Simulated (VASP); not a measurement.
# SiC: A machine-learned force field beside DFT: cell, elastic constants, vibrations

SiC, F-43m (no. 216), 8 atoms in the cell. PBE, machine-learned force field beside DFT: cell, elastic constants, modes; PAW potentials Si, C (PBE set).

Atoms in the training cell: 64; Temperature the field is meant for (K): 700.

## Input

INCAR.step1:
```
SYSTEM = SiC
  PREC = Accurate
  ENCUT = 520
  EDIFF = 1E-7
  ISMEAR = 0
  SIGMA = 0.05
  ALGO = Normal
  LREAL = .FALSE.
  LASPH = .TRUE.
  NELM = 80
  NELMIN = 4
  LWAVE = .FALSE.
  LCHARG = .FALSE.
  GGA = PE
  KPAR = 8
  IBRION = 2
  ISIF = 3
  NSW = 80
  EDIFFG = -0.002
```

INCAR.step2, as INCAR.step1 but for:
```
- EDIFF = 1E-7
- IBRION = 2
- NSW = 80
- EDIFFG = -0.002
+ EDIFF = 1E-8
+ IBRION = 6
+ NFREE = 2
+ POTIM = 0.015
+ NSW = 1
```

INCAR.step3:
```
SYSTEM = SiC
  ML_LMLFF = .TRUE.
  ML_MODE = run
  LWAVE = .FALSE.
  LCHARG = .FALSE.
  IBRION = 2
  ISIF = 3
  NSW = 300
  EDIFFG = -0.002
```

INCAR.step4:
```
SYSTEM = SiC
  ML_LMLFF = .TRUE.
  ML_MODE = run
  LWAVE = .FALSE.
  LCHARG = .FALSE.
  IBRION = 6
  ISIF = 3
  NFREE = 2
  POTIM = 0.015
  NSW = 1
```

KPOINTS.step1:
```
k-points
0
Gamma
  5 5 5
```

KPOINTS.step3:
```
k-points
0
Gamma
  1 1 1
```

POSCAR.step1:
```
SiC
1.0
    4.3580000000      0.0000000000      0.0000000000
    0.0000000000      4.3580000000      0.0000000000
    0.0000000000      0.0000000000      4.3580000000
Si C
4 4
Direct
    0.0000000000      0.0000000000      0.0000000000
    0.0000000000      0.5000000000      0.5000000000
    0.5000000000      0.0000000000      0.5000000000
    0.5000000000      0.5000000000      0.0000000000
    0.2500000000      0.2500000000      0.2500000000
    0.2500000000      0.7500000000      0.7500000000
    0.7500000000      0.2500000000      0.7500000000
    0.7500000000      0.7500000000      0.2500000000
```

Commands (each step's output is kept before the next begins):
```
cat potpaw_PBE.64/Si/POTCAR potpaw_PBE.64/C/POTCAR > POTCAR
cp INCAR.step1 INCAR
cp KPOINTS.step1 KPOINTS
cp POSCAR.step1 POSCAR
mpirun -np 8 vasp_std > vasp.out
cp CONTCAR POSCAR
cp INCAR.step2 INCAR
mpirun -np 8 vasp_std > vasp.out
cp ../ML_FF.fit ML_FF
cp INCAR.step3 INCAR
cp KPOINTS.step3 KPOINTS
cp POSCAR.step1 POSCAR
mpirun -np 1 vasp_gam > vasp.out
cp CONTCAR POSCAR
cp INCAR.step4 INCAR
mpirun -np 1 vasp_gam > vasp.out
```

## Result

- Volume (Å³/atom), DFT: 10.499
- Volume (Å³/atom), force field: 10.497
- Bulk modulus (GPa), DFT: 212
- Bulk modulus (GPa), force field: 213
- Shear modulus (GPa), DFT: 187
- Shear modulus (GPa), force field: 186
- Volume error (%): -0.02
- Frequency error, modes paired by rank (cm⁻¹): 2.2

Elastic constants (GPa):

|  | DFT | Force field |
|---|---|---|
| C11 | 382.8 | 381.8 |
| C12 | 126.6 | 128.2 |
| C13 | 126.6 | 128.2 |
| C22 | 382.8 | 381.8 |
| C23 | 126.6 | 128.2 |
| C33 | 382.8 | 381.8 |
| C44 | 240.4 | 240.8 |
| C55 | 240.4 | 240.8 |
| C66 | 240.4 | 240.8 |

Modes of this cell (cm⁻¹):

| Mode | DFT | Force field |
|---|---|---|
| 1 | -0.1 | -0.0 |
| 2 | -0.1 | -0.0 |
| 3 | -0.1 | -0.0 |
| 4 | 360.7 | 360.3 |
| 5 | 360.7 | 360.3 |
| 6 | 360.7 | 360.3 |
| 7 | 360.7 | 360.3 |
| 8 | 360.7 | 360.3 |
| 9 | 360.7 | 360.3 |
| 10 | 621.4 | 618.7 |
| 11 | 621.4 | 618.7 |
| 12 | 621.4 | 618.7 |
| 13 | 741.5 | 738.5 |
| 14 | 741.5 | 738.5 |
| 15 | 741.5 | 738.5 |
| 16 | 741.5 | 738.5 |
| 17 | 741.5 | 738.5 |
| 18 | 741.5 | 738.5 |
| 19 | 774.9 | 771.4 |
| 20 | 774.9 | 771.4 |
| 21 | 774.9 | 771.4 |
| 22 | 802.8 | 801.3 |
| 23 | 802.8 | 801.3 |
| 24 | 802.8 | 801.3 |

ML_LOGFILE:
```
ML_LOGFILE 0.2.5

* MEMORY INFORMATION ********************

Estimated memory consumption for ML force field generation (MB):

Persistent allocations for force field  :     27.2
|
|-- CMAT for basis  :      1.8
|-- SINV for basis  :      1.8
|-- FMAT for basis  :      0.0
|-- DESC for basis  :      4.4
|-- DESC product matrix  :      0.9

Persistent allocations for ab initio data     :      0.1
|
|-- Ab initio data  :      0.0
|-- Ab initio data (new)  :      0.1

Temporary allocations for sparsification  :      0.0
|
|-- SVD matrices  :      0.0

Other temporary allocations  :      4.4
|
|-- Descriptors  :      0.0
|-- Regression  :      0.0
|-- Prediction  :      4.4

Total memory consumption  :     31.7

********************

* MACHINE LEARNING SETTINGS ********************

General settings
------------------------------------------------------------
Machine learning operation mode in strings (supertag)  :           run (I) ML_MODE
Machine learning operation mode  :             2     ML_ISTART
Machine learning force field type  :        kernel     ML_TYPE
Controls the verbosity of the output at each MD step when machine learning is used  :             0     ML_OUTPUT_MODE
[... 200 lines left out ...]

Program part                                         system clock (sec)       cpu time (sec)
---------------------------------------------------|--------------------|-------------------
Setup (file I/O, parameters,...)                   |              0.108 |              0.108
Descriptor and design matrix                       |              0.000 |              0.000
Sparsification of configurations                   |              0.006 |              0.006
Regression                                         |              0.000 |              0.000
Prediction                                         |              0.027 |              0.027
---------------------------------------------------|--------------------|-------------------
TOTAL                                              |              0.141 |              0.141

********************
```

ML_LOGFILE.step3:
```
ML_LOGFILE 0.2.5

* MEMORY INFORMATION ********************

Estimated memory consumption for ML force field generation (MB):

Persistent allocations for force field  :     27.2
|
|-- CMAT for basis  :      1.8
|-- SINV for basis  :      1.8
|-- FMAT for basis  :      0.0
|-- DESC for basis  :      4.4
|-- DESC product matrix  :      0.9

Persistent allocations for ab initio data     :      0.1
|
|-- Ab initio data  :      0.0
|-- Ab initio data (new)  :      0.1

Temporary allocations for sparsification  :      0.0
|
|-- SVD matrices  :      0.0

Other temporary allocations  :      4.6
|
|-- Descriptors  :      0.0
|-- Regression  :      0.0
|-- Prediction  :      4.6

Total memory consumption  :     31.8

********************

* MACHINE LEARNING SETTINGS ********************

General settings
------------------------------------------------------------
Machine learning operation mode in strings (supertag)  :           run (I) ML_MODE
Machine learning operation mode  :             2     ML_ISTART
Machine learning force field type  :        kernel     ML_TYPE
Controls the verbosity of the output at each MD step when machine learning is used  :             0     ML_OUTPUT_MODE
[... 190 lines left out ...]

Program part                                         system clock (sec)       cpu time (sec)
---------------------------------------------------|--------------------|-------------------
Setup (file I/O, parameters,...)                   |              0.107 |              0.107
Descriptor and design matrix                       |              0.000 |              0.000
Sparsification of configurations                   |              0.006 |              0.006
Regression                                         |              0.000 |              0.000
Prediction                                         |              0.005 |              0.005
---------------------------------------------------|--------------------|-------------------
TOTAL                                              |              0.118 |              0.118

********************
```

VASP 6.6.1 took 89 s on 8 cores (AMD EPYC 9R45 (Zen 5)), a shared host.
